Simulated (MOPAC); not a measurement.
# Te2Mo at PM7: moving one setting at a time, part 2 of 2

Which settings matter? One reference run, then one change at a time; some changes are unwise on purpose.

MOPAC 23.2.5. The steps go on from the part before.

### 6 Change: CUTOFP = 40

The input, run.mop:

```
PM7 1SCF CUTOFP=40 GRADIENTS AUX(PRECISION=6) THREADS=1
crystal as a cluster of 3x3x2 conventional cells

Mo 0.000000 1 0.000000 1 0.000000 1
Te 0.000000 1 2.031958 1 1.828255 1
Te 1.759727 1 1.015979 1 5.386198 1
Mo 0.000000 1 0.000000 1 7.214453 1
Te 0.000000 1 2.031958 1 9.042708 1
Te 1.759727 1 1.015979 1 12.600651 1
Mo -1.759727 1 3.047937 1 0.000000 1
Te -1.759727 1 5.079895 1 1.828255 1
Te 0.000000 1 4.063916 1 5.386198 1
Mo -1.759727 1 3.047937 1 7.214453 1
Te -1.759727 1 5.079895 1 9.042708 1
Te 0.000000 1 4.063916 1 12.600651 1
Mo -3.519455 1 6.095874 1 0.000000 1
Te -3.519455 1 8.127832 1 1.828255 1
Te -1.759727 1 7.111853 1 5.386198 1
Mo -3.519455 1 6.095874 1 7.214453 1
Te -3.519455 1 8.127832 1 9.042708 1
Te -1.759727 1 7.111853 1 12.600651 1
Mo 3.519455 1 0.000000 1 0.000000 1
Te 3.519455 1 2.031958 1 1.828255 1
Te 5.279182 1 1.015979 1 5.386198 1
Mo 3.519455 1 0.000000 1 7.214453 1
Te 3.519455 1 2.031958 1 9.042708 1
Te 5.279182 1 1.015979 1 12.600651 1
Mo 1.759727 1 3.047937 1 0.000000 1
Te 1.759727 1 5.079895 1 1.828255 1
Te 3.519455 1 4.063916 1 5.386198 1
Mo 1.759727 1 3.047937 1 7.214453 1
Te 1.759727 1 5.079895 1 9.042708 1
Te 3.519455 1 4.063916 1 12.600651 1
Mo 0.000000 1 6.095874 1 0.000000 1
Te 0.000000 1 8.127832 1 1.828255 1
Te 1.759727 1 7.111853 1 5.386198 1
Mo 0.000000 1 6.095874 1 7.214453 1
Te 0.000000 1 8.127832 1 9.042708 1
Te 1.759727 1 7.111853 1 12.600651 1
Mo 7.038909 1 0.000000 1 0.000000 1
Te 7.038909 1 2.031958 1 1.828255 1
Te 8.798636 1 1.015979 1 5.386198 1
Mo 7.038909 1 0.000000 1 7.214453 1
Te 7.038909 1 2.031958 1 9.042708 1
Te 8.798636 1 1.015979 1 12.600651 1
Mo 5.279182 1 3.047937 1 0.000000 1
Te 5.279182 1 5.079895 1 1.828255 1
Te 7.038909 1 4.063916 1 5.386198 1
Mo 5.279182 1 3.047937 1 7.214453 1
Te 5.279182 1 5.079895 1 9.042708 1
Te 7.038909 1 4.063916 1 12.600651 1
Mo 3.519455 1 6.095874 1 0.000000 1
Te 3.519455 1 8.127832 1 1.828255 1
Te 5.279182 1 7.111853 1 5.386198 1
Mo 3.519455 1 6.095874 1 7.214453 1
Te 3.519455 1 8.127832 1 9.042708 1
Te 5.279182 1 7.111853 1 12.600651 1
Tv 10.558364 1 0.000000 1 0.000000 1
Tv -5.279182 1 9.143811 1 0.000000 1
Tv 0.000000 1 0.000000 1 14.428906 1
```

On the command line:

```bash
$ mopac run.mop
```

Output:

```text
[... start of the log left out ...]
    46        Mo          5.2792      3.0479      7.2145
    47        Te          5.2792      5.0799      9.0427
    48        Te          7.0389      4.0639     12.6007
    49        Mo          3.5195      6.0959      0.0000
    50        Te          3.5195      8.1278      1.8283
    51        Te          5.2792      7.1119      5.3862
    52        Mo          3.5195      6.0959      7.2145
    53        Te          3.5195      8.1278      9.0427
    54        Te          5.2792      7.1119     12.6007

 General Reference for PM7:
 "Optimization of Parameters for Semiempirical Methods VI: More Modifications to the
 NDDO Approximations and Re-optimization of Parameters", J. J. P. Stewart, J. Mol. Mod., 1:32, 19 (2013)

           Empirical Formula: Mo18 Te36  =    54 atoms

          Excessive size of lattice vector summation
          To avoid this problem, pack atoms more tightly in the central unit cell (try MAKPOL)
          To over-ride this safety check, add keyword 'GEO-OK'

 ******************************************************************************
 *                                                                            *
 *     Error and normal termination messages reported in this calculation     *
 *                                                                            *
 * Excessive size of lattice vector summation                                 *
 * JOB ENDED NORMALLY                                                         *
 *                                                                            *
 ******************************************************************************

 TOTAL JOB TIME:             0.00 SECONDS

 == MOPAC DONE ==
```

Wall time 0.05 s (1 thread of Arm Neoverse V1, shared host); peak memory 0.014 GiB.

The program refused the job: «Excessive size of lattice vector summation».

### 7 Change: CHARGE = 2

Edit run.mop of step 6 so:

```diff
@@ -1,2 +1,2 @@
-PM7 1SCF CUTOFP=40 GRADIENTS AUX(PRECISION=6) THREADS=1
+PM7 1SCF CHARGE=2 GRADIENTS AUX(PRECISION=6) THREADS=1
 crystal as a cluster of 3x3x2 conventional cells
```

On the command line:

```bash
$ mopac run.mop
```

Output:

```text
[... start of the log left out ...]
                              PM7 CALCULATION RESULTS

 *******************************************************************************
 *  PM7        - The PM7 Hamiltonian to be used
 *
 *
 *
 *                 CHARGE ON SYSTEM = +2
 *
 *
 *

          INFINITE SYSTEMS MUST HAVE A ZERO CHARGE ON THE UNIT CELL

          Unit cell has a charge. Correct fault and re-submit
 *
 *  Errors detected in keywords.  Job stopped here to avoid wasting time.
 *
 *******************************************************************************

 ******************************************************************************
 *                                                                            *
 *     Error and normal termination messages reported in this calculation     *
 *                                                                            *
 * Unit cell has a charge. Correct fault and re-submit                        *
 * JOB ENDED NORMALLY                                                         *
 *                                                                            *
 ******************************************************************************

 TOTAL JOB TIME:             0.00 SECONDS

 == MOPAC DONE ==
```

Wall time 0.05 s (1 thread of Arm Neoverse V1, shared host); peak memory 0.014 GiB.

The program refused the job: «Unit cell has a charge. Correct fault and re-submit».

### 8 Change: cluster = 1x1x1

The input, run.mop:

```
PM7 1SCF GRADIENTS AUX(PRECISION=6) THREADS=1
crystal as a cluster of 1x1x1 conventional cells

Mo 0.000000 1 0.000000 1 0.000000 1
Te 0.000000 1 2.031958 1 1.828255 1
Te 1.759727 1 1.015979 1 5.386198 1
Tv 3.519455 1 0.000000 1 0.000000 1
Tv -1.759727 1 3.047937 1 0.000000 1
Tv 0.000000 1 0.000000 1 7.214453 1
```

On the command line:

```bash
$ mopac run.mop
```

Output:

```text
[... start of the log left out ...]
     1        Mo          0.0000      0.0000      0.0000
     2        Te          0.0000      2.0320      1.8283
     3        Te          1.7597      1.0160      5.3862

 General Reference for PM7:
 "Optimization of Parameters for Semiempirical Methods VI: More Modifications to the
 NDDO Approximations and Re-optimization of Parameters", J. J. P. Stewart, J. Mol. Mod., 1:32, 19 (2013)

           Empirical Formula: Mo Te2  =     3 atoms

          Translation vector length 1:    3.519 Angstroms
          Translation vector length 2:    3.519 Angstroms
          Translation vector length 3:    7.214 Angstroms

          Distance between faces 2 and 3 is unreasonably small: 3.048 Angstroms, min: 4.000
          Distance between faces 1 and 3 is unreasonably small: 3.048 Angstroms, min: 4.000

          One or more translation vectors are unreasonably small
          To over-ride this safety check, add keyword 'GEO-OK'

 ******************************************************************************
 *                                                                            *
 *     Error and normal termination messages reported in this calculation     *
 *                                                                            *
 * One or more translation vectors are unreasonably small                     *
 * JOB ENDED NORMALLY                                                         *
 *                                                                            *
 ******************************************************************************

 TOTAL JOB TIME:             0.00 SECONDS

 == MOPAC DONE ==
```

Run time: 0.05 s. Hardware: 1 thread of Arm Neoverse V1, shared host; peak memory 0.014 GiB.

The program refused the job.

### 9 Change: cluster = 4x4x3

The input, run.mop:

```
PM7 1SCF GRADIENTS AUX(PRECISION=6) THREADS=1
crystal as a cluster of 4x4x3 conventional cells

Mo 0.000000 1 0.000000 1 0.000000 1
Te 0.000000 1 2.031958 1 1.828255 1
Te 1.759727 1 1.015979 1 5.386198 1
Mo 0.000000 1 0.000000 1 7.214453 1
Te 0.000000 1 2.031958 1 9.042708 1
Te 1.759727 1 1.015979 1 12.600651 1
Mo 0.000000 1 0.000000 1 14.428906 1
Te 0.000000 1 2.031958 1 16.257161 1
Te 1.759727 1 1.015979 1 19.815104 1
Mo -1.759727 1 3.047937 1 0.000000 1
[... 133 more atoms ...]
Te 7.038909 1 10.159790 1 19.815104 1
Tv 14.077818 1 0.000000 1 0.000000 1
Tv -7.038909 1 12.191748 1 0.000000 1
Tv 0.000000 1 0.000000 1 21.643359 1
```

On the command line:

```bash
$ mopac run.mop
```

Output, cut to the lines that bear on the results:

```text
[...]
           Empirical Formula: Mo48 Te96  =   144 atoms
[...]
     SCF FIELD WAS ACHIEVED
[...]
                                                       MOPAC v23.2.5 Linux
          FINAL HEAT OF FORMATION =      53389.67207 KCAL/MOL =  223382.38793 KJ/MOL
          Calculated Heat of Formation is very large, re-run using keyword 'CHECK'
          H.o.F. per unit cell    =       1112.28483 KCAL, for 48 unit cells, unit cell = Mo1 Te2
          GRADIENT NORM           =      28407.37807          =       2367.28151 PER ATOM
          IONIZATION POTENTIAL    =          5.244798 EV
          HOMO LUMO ENERGIES (EV) =         -5.245 -2.843
          NO. OF FILLED LEVELS    =        432
          MOLECULAR WEIGHT        =      16854.7200         POINT GROUP:  C1
          VOLUME OF UNIT CELL     =       3714.719 CUBIC ANGSTROMS
          DENSITY                 =          7.534 GRAMS/CC
[...]
              NET ATOMIC CHARGES AND DIPOLE CONTRIBUTIONS
  ATOM NO.   TYPE          CHARGE      No. of ELECS.   s-Pop       p-Pop       d-Pop
    1         Mo           0.425579        5.5744     0.83836     0.09047     4.64559
    2         Te          -0.212789        6.2128     1.76750     4.44529
    3         Te          -0.212789        6.2128     1.76750     4.44529
    4         Mo           0.425579        5.5744     0.83836     0.09047     4.64559
    5         Te          -0.212789        6.2128     1.76750     4.44529
    6         Te          -0.212789        6.2128     1.76750     4.44529
    7         Mo           0.425579        5.5744     0.83836     0.09047     4.64559
    8         Te          -0.212789        6.2128     1.76750     4.44529
    9         Te          -0.212789        6.2128     1.76750     4.44529
   10         Mo           0.425579        5.5744     0.83836     0.09047     4.64559
   11         Te          -0.212789        6.2128     1.76750     4.44529
   12         Te          -0.212789        6.2128     1.76750     4.44529
[...]
 * JOB ENDED NORMALLY *
[...]
```

Wall time 60 s (1 thread of Arm Neoverse V1, shared host); peak memory 0.14 GiB.

Against the reference run the gap moves by -0.40 eV and the energy by +142.6 meV/atom. Another cluster folds other k-points onto the zone centre, and changes which images the real-space sums reach. The state is unphysical (a heat of formation of +371 kcal/mol an atom), so these numbers say nothing of the crystal.

### 10 Results

What follows sums up all 2 parts.

| change | ends | gap (eV) | energy (meV/atom) | pressure (GPa) | time |
| --- | --- | --- | --- | --- | --- |
| none | converged | 2.80 | 0 | – | 6 s |
| method = PM6-D3H4 | converged | -0.34 | – | – | 37 s |
| method = RM1 | refused | – | – | – | 0.05 s |
| method = PM3 | refused | – | – | – | 0.05 s |
| CUTOFP = 40 | refused | – | – | – | 0.05 s |
| CHARGE = 2 | refused | – | – | – | 0.05 s |
| cluster = 1x1x1 | refused | – | – | – | 0.05 s |
| cluster = 4x4x3 | converged | -0.40 | +142.6 | – | 60 s |

The first row holds values, the others changes from it. Keys are the program's: temperature in eV (tblite) or K (CP2K), cutoffs in Ry, CUTOFP in Å. cluster = 4x4x3 moves the energy by +142.6 meV/atom. 5 of the 7 changes gave no result. The reference state itself is unphysical, so no row gives a property of the crystal; the table shows only how the method answers to its settings.
